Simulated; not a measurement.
Computed with an electronic-structure code, DFT PBE, scalar-relativistic, plane waves, PAW. Settings: cutoff 420 eV, Γ-centred meshes spaced at most about 0.3 Å⁻¹, and about 0.25 Å⁻¹ or finer for metals (2π included), Gaussian smearing. No spin polarisation.

Temperature and zero-point effects are left out.

Question: Which of these relaxed structures of Ti₂WC₃ is the lowest in energy?
1.

```cif
data_structure
_symmetry_space_group_name_H-M 'R32:H'
_symmetry_Int_Tables_number 155
_cell_length_a 5.1785
_cell_length_b 5.1785
_cell_length_c 8.2984
_cell_angle_alpha 90.000
_cell_angle_beta 90.000
_cell_angle_gamma 120.000
_cell_volume 192.72
loop_
_atom_site_label
_atom_site_type_symbol
_atom_site_symmetry_multiplicity
_atom_site_Wyckoff_symbol
_atom_site_fract_x
_atom_site_fract_y
_atom_site_fract_z
_atom_site_occupancy
Ti1 Ti 6 c 0.33333 0.66667 0.33513 1
W1 W 3 a 0.00000 0.00000 0.00000 1
C1 C 9 e 0.98382 0.66667 0.16667 1
```

2.

```cif
data_structure
_symmetry_space_group_name_H-M 'P-3m1'
_symmetry_Int_Tables_number 164
_cell_length_a 3.0677
_cell_length_b 3.0677
_cell_length_c 7.5374
_cell_angle_alpha 90.000
_cell_angle_beta 90.000
_cell_angle_gamma 120.000
_cell_volume 61.43
loop_
_atom_site_label
_atom_site_type_symbol
_atom_site_symmetry_multiplicity
_atom_site_Wyckoff_symbol
_atom_site_fract_x
_atom_site_fract_y
_atom_site_fract_z
_atom_site_occupancy
Ti1 Ti 2 d 0.33333 0.66667 0.66599 1
W1 W 1 a 0.00000 0.00000 0.00000 1
C1 C 2 d 0.66667 0.33333 0.83250 1
C2 C 1 b 0.00000 0.00000 0.50000 1
```

Answer: 2. The other, cell 1, lies 0.49 eV/atom higher. Forms: cell 2 P-3m1; cell 1 R32. Counting C atoms around Ti and W (those within 1.25 times the shortest such distance or 1.15 times the sum of covalent radii): cell 2 has Ti 6, W 6; cell 1 has Ti 6, W 6. Both come from invented guesses. Shaken at random and relaxed again, cell 2 came back.

These runs have no spin–orbit coupling, which can matter for W. Cells without such a test can be saddle points. Some structure types and database cells were kept out of the candidates from the start, so a known form may be missing.
